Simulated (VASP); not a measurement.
# GeH₄: excitations by TDDFT

GeH₄, molecule in box, 5 atoms in the cell. PBE0, TDDFT by the Casida equation; PAW potentials Ge_d, H (PBE set).

Kernel: hybrid exchange, triplet.

## Input

INCAR.step1:
```
EDIFF = 1E-5
ENCUT = 310
ISMEAR = 0
LASPH = T
LCHARG = F
LWAVE = T
NBANDS = 49
PREC = Accurate
SIGMA = 0.02
```

INCAR.step2:
```
AEXX = 0.25
ALGO = Normal
CSHIFT = 0.1
EDIFF = 1E-7
ENCUT = 310
GGA = PE
HFRCUT = -1
ISMEAR = 0
ISTART = 1
LASPH = T
LCHARG = F
LHFCALC = T
LOPTICS = T
LWAVE = T
NBANDS = 49
NEDOS = 2000
PREC = Accurate
PRECFOCK = Fast
SIGMA = 0.02
```

INCAR.step3:
```
AEXX = 0.25
ALGO = TDHF
ANTIRES = 0
CSHIFT = 0.15
EDIFF = 1E-7
ENCUT = 310
ENCUTGW = 150
GGA = PE
HFRCUT = -1
IBSE = 2
ISMEAR = 0
ISTART = 1
LADDER = T
LASPH = T
LCHARG = F
LFXC = T
LHARTREE = T
LHFCALC = T
LTRIPLET = T
LWAVE = F
NBANDS = 52
NBANDSO = 9
NBANDSV = 36
NBSEEIG = 6
NOMEGA = 1000
OMEGAMAX = 25
PREC = Accurate
PRECFOCK = Fast
SIGMA = 0.02
```

KPOINTS:
```
k-points
0
Gamma
  1 1 1
```

POSCAR:
```
GeH4
1.0
   11.4000000000      0.0000000000      0.0000000000
    0.0000000000     11.4000000000      0.0000000000
    0.0000000000      0.0000000000     11.4000000000
Ge H
1 4
Direct
    0.5000087684      0.5000070211      0.4999982484
    0.6007105263      0.4336561368      0.5596999958
    0.3913333368      0.4973666632      0.5793140379
    0.4711228105      0.4413052632      0.3824017537
    0.5368245579      0.6276649158      0.4785859642
```

Commands (each step's output is kept before the next begins):
```
cat potpaw_PBE.64/Ge_d/POTCAR potpaw_PBE.64/H/POTCAR > POTCAR
cp INCAR.step1 INCAR
mpirun -np 4 vasp_gam > vasp.out
cp INCAR.step2 INCAR
mpirun -np 4 vasp_gam > vasp.out
cp INCAR.step3 INCAR
mpirun -np 4 vasp_gam > vasp.out
```

## Result

- First excitation (eV): 7.90
- Binding of the first excitation (eV): 1.227

Lowest excitations:

| Energy (eV) |
|---|
| 7.904 |
| 7.906 |
| 7.908 |
| 8.762 |
| 8.781 |
| 8.785 |
| 8.806 |
| 8.818 |

Make-up of the lowest excitation on this mesh:

| k point | From band | To band | Share |
|---|---|---|---|
| 0.000 0.000 0.000 | 8 | 10 | 0.52 |
| 0.000 0.000 0.000 | 9 | 10 | 0.20 |
| 0.000 0.000 0.000 | 7 | 10 | 0.16 |
| 0.000 0.000 0.000 | 8 | 13 | 0.05 |
| 0.000 0.000 0.000 | 9 | 13 | 0.02 |
| 0.000 0.000 0.000 | 7 | 13 | 0.02 |

The lowest pair of one-particle levels lies at 9.131 eV and the first excitation at 7.904 eV, 1.227 eV lower.

Half of the first excitation's weight sits on 1 of 144 pairs.

Limits: The strengths that the program prints for triplets aren't physical; they are zero without spin-orbit coupling.

VASP 6.6.1 took 72 s on 4 cores (Intel Xeon Platinum 8375C @ 2.90GHz (Ice Lake)), a shared host.
